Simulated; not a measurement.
Method: DFT PBE, scalar-relativistic, plane waves, PAW. Several structures of Si5N from a search were relaxed, and the powder pattern of one of them was computed from 10° to 70° in 2θ (λ = 1.5406 Å).

Cu Kα1 powder pattern (kinematic, no thermal factors).
2θ (°) (relative intensity): 15.73 (6), 16.13 (7), 18.80 (5), 25.88 (17), 30.93 (39), 31.57 (38), 31.76 (35), 32.59 (19), 33.60 (6), 36.17 (36), 38.13 (9), 38.40 (5), 40.19 (22), 40.70 (5), 41.05 (100), 41.24 (12), 45.04 (9), 46.05 (4), 47.04 (5), 47.26 (6), 47.56 (29), 48.47 (3), 48.73 (16), 49.73 (14), 49.78 (16), 50.45 (17), 51.83 (2), 53.21 (3), 55.65 (4), 56.41 (6), 57.47 (3), 57.73 (12), 57.92 (18), 58.48 (7), 58.67 (4), 59.96 (5), 62.57 (10), 64.46 (3), 66.10 (6), 66.37 (2), 67.97 (4), 68.22 (14), 68.61 (4), 68.87 (4), 69.20 (2)

Question: Which structure gives it?
A.

```cif
data_structure
_symmetry_space_group_name_H-M 'P1'
_symmetry_Int_Tables_number 1
_cell_length_a 5.7669
_cell_length_b 5.9311
_cell_length_c 6.2601
_cell_angle_alpha 69.695
_cell_angle_beta 82.123
_cell_angle_gamma 86.192
_cell_volume 198.88
loop_
_atom_site_label
_atom_site_type_symbol
_atom_site_symmetry_multiplicity
_atom_site_Wyckoff_symbol
_atom_site_fract_x
_atom_site_fract_y
_atom_site_fract_z
_atom_site_occupancy
Si1 Si 1 a 0.89608 0.92793 0.99909 1
Si2 Si 1 a 0.39398 0.91379 0.01639 1
Si3 Si 1 a 0.94528 0.30375 0.37330 1
Si4 Si 1 a 0.35312 0.24589 0.39941 1
Si5 Si 1 a 0.45992 0.31220 0.00886 1
Si6 Si 1 a 0.87963 0.33279 0.98733 1
Si7 Si 1 a 0.68501 0.98955 0.56120 1
Si8 Si 1 a 0.20028 0.59391 0.78561 1
Si9 Si 1 a 0.79416 0.69030 0.38792 1
Si10 Si 1 a 0.38933 0.63591 0.40505 1
N1 N 1 a 0.66698 0.87393 0.86184 1
N2 N 1 a 0.16956 0.84672 0.88065 1
```

B.

```cif
data_structure
_symmetry_space_group_name_H-M 'Cm'
_symmetry_Int_Tables_number 8
_cell_length_a 11.5323
_cell_length_b 2.7473
_cell_length_c 5.9126
_cell_angle_alpha 90.000
_cell_angle_beta 107.800
_cell_angle_gamma 90.000
_cell_volume 178.36
loop_
_atom_site_label
_atom_site_type_symbol
_atom_site_symmetry_multiplicity
_atom_site_Wyckoff_symbol
_atom_site_fract_x
_atom_site_fract_y
_atom_site_fract_z
_atom_site_occupancy
Si1 Si 2 a 0.51318 0.50000 0.95367 1
Si2 Si 2 a 0.67331 0.00000 0.57737 1
Si3 Si 2 a 0.98871 0.00000 0.33935 1
Si4 Si 2 a 0.84250 0.50000 0.49260 1
Si5 Si 2 a 0.71260 0.00000 0.01134 1
N1 N 2 a 0.93637 0.50000 0.79234 1
```

C.

```cif
data_structure
_symmetry_space_group_name_H-M 'P3m1'
_symmetry_Int_Tables_number 156
_cell_length_a 3.7097
_cell_length_b 3.7097
_cell_length_c 8.6106
_cell_angle_alpha 90.000
_cell_angle_beta 90.000
_cell_angle_gamma 120.000
_cell_volume 102.62
loop_
_atom_site_label
_atom_site_type_symbol
_atom_site_symmetry_multiplicity
_atom_site_Wyckoff_symbol
_atom_site_fract_x
_atom_site_fract_y
_atom_site_fract_z
_atom_site_occupancy
Si1 Si 1 b 0.33333 0.66667 0.31057 1
Si2 Si 1 b 0.33333 0.66667 0.58482 1
Si3 Si 1 c 0.66667 0.33333 0.68470 1
Si4 Si 1 c 0.66667 0.33333 0.95927 1
Si5 Si 1 a 0.00000 0.00000 0.21093 1
N1 N 1 a 0.00000 0.00000 0.99971 1
```

Answer: B. Its strongest line, at 2θ = 41.05°, has d = λ/(2 sin θ) = 2.197 Å and is the (3 1 0) reflection of the conventional Cm cell with a = 11.532 Å, b = 2.747 Å, c = 5.913 Å, β = 107.8°. The others have their strongest lines at 29.7° (P3m1); 30.5° (P1). In energy it lies 233 meV/atom above the lowest of those shown.

These are computed cells and needn't be stable.

Timing: 3 of the runs behind this (PBE cell relaxation; inputs of 6 to 12 atoms) needed 27 s to 4.6 min of wall time each, on one thread of AMD EPYC 9R45 (Zen 5). Launch command: `dft run input.yaml --threads 1 --pin off --max-ram 2560MiB --backend cpu --events-out ev --progress --plain --runs-dir out`. The hosts were shared, so the times are rough. The program was a development build.
